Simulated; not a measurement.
**BaGaSbH, a known structure type with other elements, at an estimated volume**

```
CELL_PARAMETERS angstrom
4.59572 0.00000 0.00000
-2.29786 3.98001 0.00000
0.00000 0.00000 5.43080
ATOMIC_POSITIONS crystal
Ga 0.66670 0.33330 0.58770
H 0.66670 0.33330 0.90920
Sb 0.33330 0.66670 0.45940
Ba 0.00000 0.00000 0.00000
```

The numbers come from plane-wave PAW DFT: PBE, no spin polarisation, 420 eV, 9×9×6 Γ-centred k points, fermi-dirac occupations (width 0.012 eV). Nothing was relaxed.

Task: What does the stress say?

Result: The pressure is 1.6 GPa (compression positive), so with the atoms held at these fractions the cell would first expand. The principal stresses -1.6, 3.2, 3.2 GPa differ, so its shape would change too.

Task: What happens at the Fermi level?

Result: It is a metal, with about 2.4 states/eV a cell as the mean within 0.25 eV of the Fermi level.

Task: Describe some of the short contacts.

Result: Ga–H at 1.75 Å: least valence density 0.54 e/Å³ and ELF 0.53 there. Ba–H at 2.70 Å: least valence density 0.13 e/Å³ and ELF 0.11 there. Sb–Ga at 2.74 Å: least valence density 0.33 e/Å³ and ELF 0.53 there. These are pseudo-fields; inside the PAW spheres they differ from the all-electron ones.

Task: Is it stable against the elements?

Result: -0.46 eV an atom against the elements' usual phases (free molecules for gases, crystals otherwise, with no correction for O₂ or N₂), so it is bound against them; other compounds may still compete. Relaxing would lower it.

Origin: a known structure type with other elements, at an estimated volume, so it need not be a known compound.

The run behind this (4 atoms in its input) took 57 s of wall time on one thread (processor not recorded). Command: `dft run input.yaml --threads 1 --pin off --max-ram 2560MiB --backend cpu --events-out ev --progress --plain --runs-dir out`. The program was a development build.
